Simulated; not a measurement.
Migration: F started in the widest void in zincblende BP, 65 atoms, charge −1

Theory: DFT, PBEsol, PAW, plane waves.

Command:

```sh
dft run in.yaml --threads 8 --pin off --max-ram 118750MiB --runs-dir r --events-out ev --progress --plain --backend cuda --devices 0, --max-vram 170GiB
```

The input less its lattice and atoms:

```yaml
crystal:
  symmetry: { detect: false }
kpoints:
  mp_grid: { grid: [1, 1, 1], shift: [0.25, 0.25, 0.25] }
hamiltonian:
  xc: pbesol
total_charge: -1
scf:
  occupations: { method: fermi_dirac, width: 0.01 }
neb:
  images: 5
  f_tol: 0.06
  max_iterations: 90
  relax_end_points: true
```

First end, relaxed:

```
B P F
1.0
     9.04038    0.00000    0.00000
     0.00000    9.04038    0.00000
     0.00000    0.00000    9.04038
B P F
32 32 1
Direct
  0.99997 0.00062 0.99996
  0.99874 0.99941 0.49990
  0.99874 0.50058 0.99873
  0.99704 0.50064 0.49998
  0.49991 0.99941 0.99873
  0.49999 0.99770 0.49998
  0.49999 0.50064 0.99703
  0.50243 0.50310 0.50242
  0.24937 0.25003 0.99756
  0.24516 0.24581 0.50415
  0.24964 0.75126 0.99886
  0.24905 0.75310 0.49995
  0.75060 0.25029 0.99887
  0.75242 0.24971 0.49995
  0.74939 0.75006 0.99975
  0.74992 0.75058 0.49974
  0.24938 0.99823 0.24938
  0.24964 0.99954 0.75059
  0.24516 0.50482 0.24513
  0.24905 0.50061 0.75241
  0.75060 0.99954 0.24962
  0.74940 0.00040 0.74940
  0.75242 0.50061 0.24905
  0.74991 0.50040 0.74991
  0.99756 0.25003 0.24937
  0.99887 0.25030 0.75059
  0.99887 0.75125 0.24962
  0.99975 0.75006 0.74939
  0.50416 0.24581 0.24514
  0.49995 0.24971 0.75242
  0.49995 0.75311 0.24905
  0.49975 0.75057 0.74990
  0.12550 0.12616 0.12549
  0.12207 0.12273 0.62797
  0.12206 0.62864 0.12205
  0.12527 0.62515 0.62448
  0.62798 0.12273 0.12206
  0.62449 0.12592 0.62450
  0.62448 0.62515 0.12527
  0.62664 0.62729 0.62662
  0.37517 0.37582 0.11891
  0.37443 0.37508 0.63202
  0.37500 0.87595 0.12399
  0.37480 0.87558 0.62586
  0.87527 0.37566 0.12399
  0.87492 0.37545 0.62586
  0.87500 0.87566 0.12538
  0.87462 0.87527 0.62448
  0.37517 0.11960 0.37516
  0.37500 0.12466 0.87527
  0.37442 0.63273 0.37442
  0.37480 0.62652 0.87492
  0.87527 0.12466 0.37498
  0.87501 0.12603 0.87500
  0.87492 0.62652 0.37479
  0.87461 0.62515 0.87460
  0.11891 0.37582 0.37516
  0.12400 0.37566 0.87526
  0.12399 0.87594 0.37500
  0.12538 0.87566 0.87500
  0.63202 0.37507 0.37442
  0.62587 0.37545 0.87492
  0.62587 0.87559 0.37479
  0.62449 0.87527 0.87461
  0.37492 0.37571 0.37494
```

The last end differs by the jump below and was relaxed too.

Atom 65 (F) jumps. The converged band:

| image | path length (Å) | energy (eV) | x of the mover (Å) | y (Å) | z (Å) |
| --- | --- | --- | --- | --- | --- |
| 0 | 0.00 | 0.000 | 3.389 | 3.397 | 3.390 |
| 1 | 0.44 | 0.276 | 3.615 | 3.621 | 3.183 |
| 2 | 0.89 | 0.570 | 3.861 | 3.867 | 2.942 |
| 3 | 1.20 | 0.380 | 4.041 | 4.047 | 2.763 |
| 4 | 1.51 | -0.056 | 4.218 | 4.224 | 2.583 |
| 5 | 1.82 | -0.459 | 4.387 | 4.393 | 2.414 |
| 6 | 2.14 | -0.621 | 4.534 | 4.540 | 2.273 |

Highest image (2):

```xyz
65
Lattice="9.0404 0.0000 0.0000 0.0000 9.0404 0.0000 0.0000 0.0000 9.0404" Properties=species:S:1:pos:R:3 pbc="T T T"
B     9.0306    9.0366    9.0387
B     0.0033    0.0093    4.5137
B     9.0113    4.5174    9.0226
B     9.0397    4.5301    4.5208
B     4.5114    9.0173    9.0226
B     4.5241    0.0053    4.5208
B     4.4945    4.5005    9.0346
B     4.5612    4.5672    4.6106
B     2.2323    2.2383    8.9659
B     2.2816    2.2876    4.4897
B     2.2389    6.7860    9.0325
B     2.2221    6.8731    4.5490
B     6.7800    2.2449    9.0325
B     6.8671    2.2281    4.5490
B     6.7502    6.7561    0.0229
B     6.7753    6.7813    4.5313
B     2.2543    0.0073    2.2496
B     2.2605    0.0153    6.7703
B     2.1468    4.5798    2.1941
B     2.2518    4.5296    6.7738
B     6.7897    9.0210    2.2631
B     6.7755    9.0303    6.7872
B     6.7796    4.4922    2.2840
B     6.7855    4.5167    6.7916
B     0.0013    2.2603    2.2496
B     0.0093    2.2665    6.7703
B     9.0150    6.7957    2.2631
B     9.0243    6.7815    6.7872
B     4.5739    2.1528    2.1941
B     4.5236    2.2578    6.7738
B     4.4863    6.7856    2.2840
B     4.5107    6.7915    6.7916
P     1.1319    1.1379    1.1117
P     1.1485    1.1545    5.6302
P     1.0593    5.6831    1.0991
P     1.1263    5.6758    5.6520
P     5.6772    1.0653    1.0991
P     5.6698    1.1323    5.6520
P     5.6147    5.6207    1.1671
P     5.6698    5.6758    5.7021
P     3.3339    3.3399    1.0408
P     3.4072    3.4132    5.6609
P     3.3810    7.9084    1.1291
P     3.3908    7.9392    5.6640
P     7.9024    3.3870    1.1291
P     7.9332    3.3968    5.6640
P     7.8990    7.9049    1.1350
P     7.9131    7.9191    5.6490
P     3.4148    1.1243    3.3673
P     3.3931    1.1238    7.8937
P     3.3139    5.7633    3.4568
P     3.3815    5.6556    7.9153
P     7.9337    1.1194    3.3844
P     7.9189    1.1345    7.9015
P     7.9019    5.6532    3.3965
P     7.8927    5.6481    7.9187
P     1.1183    3.4208    3.3673
P     1.1178    3.3991    7.8937
P     1.1134    7.9397    3.3844
P     1.1285    7.9249    7.9015
P     5.7573    3.3198    3.4568
P     5.6496    3.3875    7.9153
P     5.6472    7.9079    3.3965
P     5.6421    7.8987    7.9187
F     3.8612    3.8673    2.9417
```

Q: What are the barriers forward and back?

A: 0.570 eV forward and 1.191 eV back, at the single k point (¼, ¼, ¼) without its symmetry partners and without charge corrections. The two differ because the ends are different sites or relaxed into different distortions; from the lower end the barrier is the larger one. The one k point singles out an axis, so the ends can be distorted along it and jumps that symmetry makes equal can differ. The highest image climbed; that it is a first-order saddle isn't proved.

Time: 14 s of wall time on one NVIDIA GB200 with 8 processor threads, on a host shared with other runs; peak host memory 2.1 GiB.
